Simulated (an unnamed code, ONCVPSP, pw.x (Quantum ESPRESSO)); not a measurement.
## What a changed setting does to a pw.x run (bcc N)

Potential: optimised norm-conserving Vanderbilt (ONCV), ONCVPSP 4.0.1, PBE; core [He], reference 2s2 2p3; waves: 2s: rc 0.80 bohr, ncon 4, nbas 8, qcut 9.6 1/bohr, local; 2p: rc 2.05 bohr, ncon 4, nbas 8, qcut 7.3 1/bohr, 2 projectors, debl 1.2 Ha; d scattering state at 0.43 Ha: rc 1.75 bohr, ncon 4, nbas 8, qcut 6.1 1/bohr, 2 projectors, debl 0.9 Ha; local part: the s channel; core correction: Teter function, fcfact 3, rcfact 1.2.

The reference run (k-mesh 18³, cutoffs 95/380 Ry, Fermi–Dirac 0.01 Ry, mixing_beta 0.4, conv_thr 1e-9, no spin) gives -0.22 GPa at 7.247 Å³/atom, where all-electron LAPW gives -0.09 GPa. This run, with its own iteration cap, changes input_dft to pbee, a wrong or extreme entry chosen on purpose.

```
&control
  calculation='scf', prefix='x', pseudo_dir='./', outdir='./tmp', tstress=.true., disk_io='none'
/
&system
  ibrav=0, nat=1, ntyp=1, ecutwfc=95, ecutrho=380, nbnd=9,
  occupations='smearing', smearing='fd', degauss=0.01, input_dft='pbee'
/
&electrons
  conv_thr=1e-09, mixing_beta=0.4, electron_maxstep=70
/
ATOMIC_SPECIES
N 1.0 N.UPF
CELL_PARAMETERS angstrom
  -1.21908154 1.21908154 1.21908154
  1.21908154 -1.21908154 1.21908154
  1.21908154 1.21908154 -1.21908154
ATOMIC_POSITIONS crystal
N 0.0000 0.0000 0.0000
K_POINTS automatic
18 18 18 0 0 0
```

```bash
pw.x < N.scf.in > N.scf.out
```

Task: How does the run end?

Result: It converges in 7 iterations; the free energy moves by +65.39 eV/atom and the pressure by +220.24 GPa. The name is a misspelling that pw.x reads only in part, so most of exchange and correlation is missing and the result is not meaningful.

```
Exchange-correlation= PBEE
     Message from routine setup:
     using ibrav=0 with symmetry is DISCOURAGED, use correct ibrav instead
     lattice parameter (alat)  =       3.9902  a.u.
     unit-cell volume          =      48.9052 (a.u.)^3
     number of electrons       =         5.00
     number of Kohn-Sham states=            9
     kinetic-energy cutoff     =      95.0000  Ry
     charge density cutoff     =     380.0000  Ry
     scf convergence threshold =      1.0E-09
     Exchange-correlation= PBEE
     number of k points=   195  Fermi-Dirac smearing, width (Ry)=  0.0100
     iteration #  1     ecut=    95.00 Ry     beta= 0.40
     total energy              =     -14.81074360 Ry
     estimated scf accuracy    <       0.10777378 Ry
     iteration #  2     ecut=    95.00 Ry     beta= 0.40
     total energy              =     -14.80851111 Ry
     estimated scf accuracy    <       0.01448320 Ry
     iteration #  3     ecut=    95.00 Ry     beta= 0.40
     total energy              =     -14.81188522 Ry
     estimated scf accuracy    <       0.00001390 Ry
     iteration #  4     ecut=    95.00 Ry     beta= 0.40
     total energy              =     -14.81189640 Ry
     estimated scf accuracy    <       0.00000257 Ry
     iteration #  5     ecut=    95.00 Ry     beta= 0.40
     total energy              =     -14.81189681 Ry
     estimated scf accuracy    <       0.00000016 Ry
     iteration #  6     ecut=    95.00 Ry     beta= 0.40
     total energy              =     -14.81189685 Ry
     estimated scf accuracy    <          2.5E-09 Ry
     iteration #  7     ecut=    95.00 Ry     beta= 0.40
     the Fermi energy is    24.5830 ev
!    total energy              =     -14.81189685 Ry
     estimated scf accuracy    <          8.2E-11 Ry
     smearing contrib. (-TS)   =      -0.00202913 Ry
     The total energy is F=E-TS. E is the sum of the following terms:
     one-electron contribution =       3.89874188 Ry
     hartree contribution      =       1.07602056 Ry
     xc contribution           =      -0.03821305 Ry
     ewald contribution        =     -19.74641711 Ry
     convergence has been achieved in   7 iterations
          total   stress  (Ry/bohr**3)                   (kbar)     P=     2200.21
     Message from routine punch:
     Nothing written, as per user request (disk_io='none')
```

The run took about 14 s on one core of a shared host (Intel(R) Xeon(R) Platinum 8259CL CPU @ 2.50GHz, 96 threads, 377 GiB, load 69).

The version of Quantum ESPRESSO was 7.5.
